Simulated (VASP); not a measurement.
Set up this calculation in VASP 6.6.1, as the native input.

| Property | Result |
| --- | --- |
| Task | single point |
| Functional | PBEsol |
| Potentials or basis | VASP PAW PBE potentials, release 64 (Sr_sv, Hf_pv, O) |
| Cutoff | 520 eV |
| k mesh | 6 × 6 × 6 |
| Occupations | gaussian, width 0.02 eV |
| Spin | no spin polarisation |
| Dipole correction | no |
| Further INCAR settings | ALGO = Normal; EDIFF = 1e-06; NBANDS = 27 |

The structure of SrHfO3 lies in POSCAR:

```
SrHfO3
1.0
    4.1057879898      0.0000000000      0.0000000000
    0.0000000000      4.1057879898      0.0000000000
    0.0000000000      0.0000000000      4.1057879898
Sr Hf O
1 1 3
Direct
    0.0000000000      0.0000000000      0.0000000000
    0.5000000000      0.5000000000      0.5000000000
    0.5000000000      0.5000000000      0.0000000000
    0.5000000000      0.0000000000      0.5000000000
    0.0000000000      0.5000000000      0.5000000000
```

The cell comes from a database or a generator and needn't be the stable form of this composition.

These files were run (other wordings do the same):

INCAR

```
SYSTEM = SrHfO3
PREC     = Accurate       ! precision mode
ENCUT    = 520            ! plane-wave cutoff, eV
EDIFF    = 1E-6           ! SCF threshold, eV
ISMEAR   = 0              ! smearing method
SIGMA    = 0.02           ! smearing width, eV
LREAL    = .False.        ! projectors in reciprocal space
LASPH    = .True.         ! aspherical terms in the spheres
NELM     = 100            ! most SCF steps
ALGO     = Normal         ! electronic algorithm
ISIF     = 2              ! what is computed and relaxed
LWAVE    = .False.        ! write WAVECAR
LCHARG   = .True.         ! write CHGCAR
GGA      = PS             ! functional
LELF     = .True.         ! ELF
LVHAR    = .True.       
NBANDS   = 27             ! bands
```

KPOINTS

```
regular mesh
0
Gamma
  6 6 6
  0 0 0
```

Potentials or basis: VASP PAW PBE potentials, release 64 (Sr_sv, Hf_pv, O).

The run is started by

```console
$ cat potpaw_PBE.64/Sr_sv/POTCAR potpaw_PBE.64/Hf_pv/POTCAR potpaw_PBE.64/O/POTCAR > POTCAR
$ mpirun -np 1 vasp_std > vasp.out
```

It gave:

The pressure is -1.3 GPa. The band gap on the k mesh is 3.67 eV, indirect (least direct gap 3.97 eV).

Caveat: the PAW data sets were made with another functional, which shifts forces and pressure a little; spin-orbit coupling is left out, which moves the levels of the heavy elements.

Run time: 22 s on 1 thread of Intel(R) Xeon(R) Platinum 8488C (Sapphire Rapids) (shared host), peak memory 0.19 GiB.
